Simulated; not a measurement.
An ordered 4-atom cell of ZnCdSe2 on the zincblende lattice (P-4m2), relaxed with r2SCAN, was run in a PAW code under altered settings. All numbers are computed, without spin polarisation but where a row says otherwise.

```xyz
4
Lattice="4.1506 0.0000 0.0000 0.0000 4.1506 0.0000 0.0000 0.0000 5.9548" Properties=species:S:1:pos:R:3 pbc="T T T"
Zn    0.0000    0.0000    0.0000
Se    0.0000    2.0753    1.3470
Cd    2.0753    2.0753    2.9774
Se    2.0753    0.0000    4.6078
```

The base run's other keys:
```yaml
kpoints:
  mp_grid: { grid: [4, 4, 2] }
hamiltonian:
  xc: hse06
scf:
  occupations: { method: fixed }
  n_extra_bands: 5
```

It takes 18 iterations with 1971 plane waves at 420 eV and 12 k points, and leaves a mean stress of +0.70 GPa. The gap over this mesh is 1.810 eV. It ran on 4 threads of Arm Neoverse N1, on a shared host.

Outcomes, with energy and stress as changes against the base:

| setting | outcome | ΔF (meV/atom) | Δ mean stress (GPa) | gap on the mesh (eV) | iterations | wall time |
| --- | --- | --- | --- | --- | --- | --- |
| PBE hybrid, exx coeff 0.35, omega 0.5 1/Å | converged | – | +0.4 | 1.594 | 19 | 42 s |
| PBE hybrid, exx coeff 0.2, omega 0.1 1/Å | converged | – | +0.1 | 1.828 | 16 | 37 s |
| scf.occupations: fermi_dirac 0.2 | converged | -0.1 | 0.0 | 1.808 | 25 | 43 s |
| scf.convergence.dr2_threshold: 0.0001 | converged, warned | 0.0 | 0.0 | 1.810 | 19 | 41 s |

A dash marks a value that wasn't obtained or can't be compared. Stress is positive in compression. The base took 41 s. The base's mesh is coarse for a hybrid, so its own values aren't converged.

- PBE hybrid, exx coeff 0.35, omega 0.5 1/Å. That is 35 % exact exchange, screened with ω = 0.5 1/Å, against HSE06's 25 % screened at 0.208 1/Å. The mean stress moves by +0.4 GPa and the gap on the mesh by -0.216 eV (to 1.594). Totals of different functionals aren't comparable.
- PBE hybrid, exx coeff 0.2, omega 0.1 1/Å. That is 20 % exact exchange, screened with ω = 0.1 1/Å, against HSE06's 25 % screened at 0.208 1/Å. The mean stress moves by +0.1 GPa and the gap on the mesh by +0.018 eV (to 1.828). Totals of different functionals aren't comparable. The program warns that on this mesh the truncation of the exchange isn't bounded, so part of the change can be an error of the mesh.
- scf.convergence.dr2_threshold: 0.0001. It converges in 19 iterations against the base's 18. Even so loose a threshold leaves the results unchanged here, which can't be counted on. Warned: force scf threshold loose.

Within 1 meV an atom, 0.1 GPa and 0.005 eV of the base stay: scf.occupations: fermi_dirac 0.2; scf.convergence.dr2_threshold: 0.0001.

Spin-orbit coupling is left out.

The meshes of the hybrids are coarse, so their gaps aren't converged to the digits shown.
